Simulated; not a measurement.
PdSb (zincblende structure)

Method: PBE, scalar-relativistic; no spin polarisation; PAW, 420 eV, 12×12×12 k-mesh, Gaussian smearing of 0.05 eV; PAW files: the program's generated set soft_2.

```
Pd Sb
1.0
     0.00000    3.00846    3.00846
     3.00846    0.00000    3.00846
     3.00846    3.00846    0.00000
Pd Sb
1 1
Direct
  0.00000 0.00000 0.00000
  0.25000 0.25000 0.25000
```

The start was a prototype's sites filled with these elements. The Crystallography Open Database lists the compound in space group P63/mmc, so this is a trial structure.

The cell above was scaled in volume, its shape and atoms being fixed by the lattice's symmetry. Energies are counted from the cell above.

```json
{"V (Å³/atom)": "25.731", "ΔE (meV/atom)": "20.79", "P from the stress (GPa)": "4.62"}
{"V (Å³/atom)": "26.140", "ΔE (meV/atom)": "10.76", "P from the stress (GPa)": "3.21"}
{"V (Å³/atom)": "26.684", "ΔE (meV/atom)": "2.66", "P from the stress (GPa)": "1.52"}
{"V (Å³/atom)": "27.229", "ΔE (meV/atom)": "0.00", "P from the stress (GPa)": "0.02"}
{"V (Å³/atom)": "27.774", "ΔE (meV/atom)": "2.20", "P from the stress (GPa)": "-1.32"}
{"V (Å³/atom)": "28.318", "ΔE (meV/atom)": "8.72", "P from the stress (GPa)": "-2.51"}
{"V (Å³/atom)": "29.135", "ΔE (meV/atom)": "25.58", "P from the stress (GPa)": "-4.04"}
{"V (Å³/atom)": "29.952", "ΔE (meV/atom)": "49.54", "P from the stress (GPa)": "-5.30"}
```

Q: Do the energies and the pressures agree? Compare −ΔE/ΔV between neighbouring points (1 meV/Å³ = 0.1602 GPa) with the mean of their pressures.

A: 
| interval (Å³/atom) | −ΔE/ΔV (GPa) | mean P (GPa) |
| --- | --- | --- |
| 25.73 to 26.14 | 3.9 | 3.9 |
| 26.14 to 26.68 | 2.4 | 2.4 |
| 26.68 to 27.23 | 0.8 | 0.8 |
| 27.23 to 27.77 | -0.6 | -0.7 |
| 27.77 to 28.32 | -1.9 | -1.9 |
| 28.32 to 29.13 | -3.3 | -3.3 |
| 29.13 to 29.95 | -4.7 | -4.7 |
They differ by 0.03 GPa at most.

Q: What do the two routes give for V0, B0 and B0′?

A: A third-order Birch–Murnaghan fit of the energies: V0 = 27.24 Å³/atom, B0 = 71 GPa, B0′ = 4.9. A polynomial of P in ln V, with B = −dP/d ln V at P = 0: V0 = 27.24 Å³/atom, B0 = 71 GPa, B0′ = 4.9.

B0·V0 = 71.1 GPa × 27.24 Å³ = 12.08 eV/atom sets the scale: near the minimum ΔE ≈ ½ B0 V0 x², with x = V/V0 − 1, and a pressure of 0.7 GPa squeezes the volume by about 1 %. At the ends of the curve: x = −5.5 % predicts 18.6 meV/atom and the run gives 20.8; x = +9.9 % predicts 59.8 meV/atom and the run gives 49.5. Compression costs more and expansion less than the parabola says, since the crystal stiffens as it shrinks; B0′ measures that.

For elements this heavy, spin–orbit coupling would shift levels and gaps; it isn't included here. The cell is a metal with an odd number of electrons, and spin polarisation wasn't tried.

Timing: 8 of the runs behind this (PBE single point; inputs of 2 atoms) took 3.1 to 27 s of wall time each (median 3.4 s), on 2 threads of Arm Neoverse V1. Launch command: `dft run input.yaml --threads 2 --pin off --max-ram 2662MiB --backend cpu --events-out ev --progress --plain --runs-dir out`. The hosts were shared, so the times are rough. The program was a development build.
